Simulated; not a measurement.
What a trial cell of Y3Ir relaxes into

All numbers below come from DFT PBE, scalar-relativistic, plane waves, PAW. Cutoff 420 eV, Γ-centred k mesh, Gaussian smearing, no spin polarisation in the final step.

The start puts Y3Ir on the BiF3 (D0_3) structure type (Fm-3m, No. 225), with Ir in place of Bi, Y in place of F, at a guessed volume.

```yaml
crystal:
  lattice:
    - [0.00000, 3.87602, 3.87602]
    - [3.87602, 0.00000, 3.87602]
    - [3.87602, 3.87602, 0.00000]
  atoms:
    - { symbol: Y, position: [0.50000, 0.50000, 0.50000] }
    - { symbol: Y, position: [0.25000, 0.25000, 0.25000] }
    - { symbol: Y, position: [0.75000, 0.75000, 0.75000] }
    - { symbol: Ir, position: [0.00000, 0.00000, 0.00000] }
```

Cell and atoms relax at zero pressure; the relaxation can't lower the symmetry of the start. After a coarse first stage the cell is made exact in the group found at 0.06 Å.

Formation energies are uncorrected and refer to the elements' standard structures at the same level.

Problem. What does it relax into?

Solution. It keeps Fm-3m (No. 225). The result has the BiF3 (D0_3) structure. Conventional cell: a = 7.278 Å. Y on Wyckoff site b (1 atom of the primitive cell) is coordinated by 8 Y at 3.15 Å and 6 Ir at 3.64 Å; Y on Wyckoff site c (2 atoms of the primitive cell) has 4 Ir at 3.15 Å, 4 Y at 3.15 Å and 6 Y at 3.64 Å; Ir has 8 Y at 3.15 Å and 6 Y at 3.64 Å.

Space group Fm-3m (No. 225). a = 7.278 Å, b = 7.278 Å, c = 7.278 Å, α = 90.00°, β = 90.00°, γ = 90.00°
```csv
atom,site,symmetry,x,y,z
Y,4b,m-3m,0.5000,0.0000,0.0000
Y,8c,-43m,0.2500,0.7500,0.7500
Ir,4a,m-3m,0.0000,0.0000,0.0000
```

Problem. What are its volume, energy, density and gap?

Solution. The volume per atom is 24.09 Å³, the density is 7.91 g/cm³ and the energy over the elements is -0.12 eV/atom. The gap on the 12×12×12 mesh is 0 eV (a metal).

The final run used a 12×12×12 mesh on its 4-atom cell and 0.10 eV smearing. For metals, differences of a few meV/atom aren't resolved. Spin–orbit coupling is left out. A structure relaxed within its symmetry needn't be a true minimum. The steps took of the order of 40 core-seconds in all.

Cost: 3 runs of about 0.6 core-minutes in all, on Intel Xeon Platinum 8488C (Sapphire Rapids) (shared hosts).